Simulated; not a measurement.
Crystal: Lu2Se3.

```xyz
5
Lattice="4.0506 0.0000 0.0000 -2.0253 3.5079 0.0000 0.0000 0.0000 10.6052" Properties=species:S:1:pos:R:3 pbc="T T T"
Lu    2.0253    1.1693    1.8579
Lu    0.0000    2.3386    8.7473
Se    2.0253    1.1693    7.3811
Se    0.0000    2.3386    3.2241
Se    0.0000    0.0000    0.0000
```

The cell was built by a generator and needn't be a form met in nature.

Base run:

```yaml
Program: an electronic-structure code
Functional: LDA
Potentials_or_basis: built-in PAW
Cutoff: 420 eV
Density_cutoff: 1680 eV
k_mesh: 6 × 6 × 3
Occupations: fermi-dirac, width 0.05 eV
Spin: no spin polarisation
```

Its results: band gap on the k mesh 1.80 eV, indirect (least direct gap 2.37 eV); pressure -4.3 GPa; largest force 0.499 eV/Å.

The run is repeated on the same cell with these changes: spin from no spin polarisation to spin-orbit coupling, no magnetisation; potential files from those of the base run to others of the same set. What comes out?

Band gap on the k mesh 1.64 eV, indirect (least direct gap 2.20 eV); pressure -4.4 GPa; largest force 0.511 eV/Å.

Spin-orbit coupling splits the band edges, which narrows the gap.

Caveats: the PAW data sets come from PBE, with cores solved anew for the run's functional, which leaves a small shift of forces and pressure; spin-orbit coupling is left out, which moves the levels of the heavy elements (some runs).

Not every run made on this cell is shown here.

Wall time of the runs with 5 atoms in the input: LDA band structure, 23 s; LDA band structure with spin-orbit coupling, 2.5 min. They ran on 2 threads of Intel Xeon Platinum 8488C (Sapphire Rapids). The times give a sense of scale, and aren't a controlled comparison. The hosts were shared with other jobs. The program was a development build.
